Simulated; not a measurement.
Cu Kα1 powder pattern (kinematic, no thermal factors).
```
2θ (°)  relative intensity
 23.81                  86
 29.29                   7
 29.33                  46
 38.06                 100
 45.39                  16
 45.47                  45
 48.73                   2
 48.76                  64
 55.03                   2
 60.68                  13
 60.75                  18
 60.84                   2
 63.45                   2
 68.77                  16
 68.87                   1
 73.98                  21
 74.06                   5
 76.47                  16
 76.63                  12
 81.40                  10
 81.50                   1
 86.31                   5
 88.78                  12
 88.93                   9
 88.99                   3
```

The pattern is computed from a structure relaxed with the program, DFT PBE, scalar-relativistic, plane waves, PAW. No spin polarisation. Its elements are S, Zr.

**Question.** Give the structure.

**Answer.** ZrS₂.
Space group R-3m:H (No. 166). a = 4.725 Å, b = 4.725 Å, c = 9.128 Å, α = 90.00°, β = 90.00°, γ = 120.00°
```csv
atom,site,symmetry,x,y,z
Zr,3a,-3m,0.0000,0.0000,0.0000
S,6c,3m,0.3333,0.6667,0.9481
```

A pattern alone doesn't exclude other cells with like lines; this is the one computed.

Another cell of ZrS2 relaxed alike, in P-6m2, lies 76 meV/atom lower, so this cell isn't the stable form at this level.

It was reached by relaxing an invented guess, and it needn't be the stable form of this composition.

Wall times with 3 atoms in the input, where recorded: PBE cell relaxation (2 runs), 12 to 20 s each; PBE single point, 31 s. They ran on one thread of AMD EPYC 9R14 (Zen 4). Launch command: `dft run input.yaml --threads 1 --pin off --max-ram 2560MiB --backend cpu --events-out ev --progress --plain --runs-dir out`. The times give a sense of scale, and aren't a controlled comparison. The hosts were shared, so the times are rough. The program was a development build.
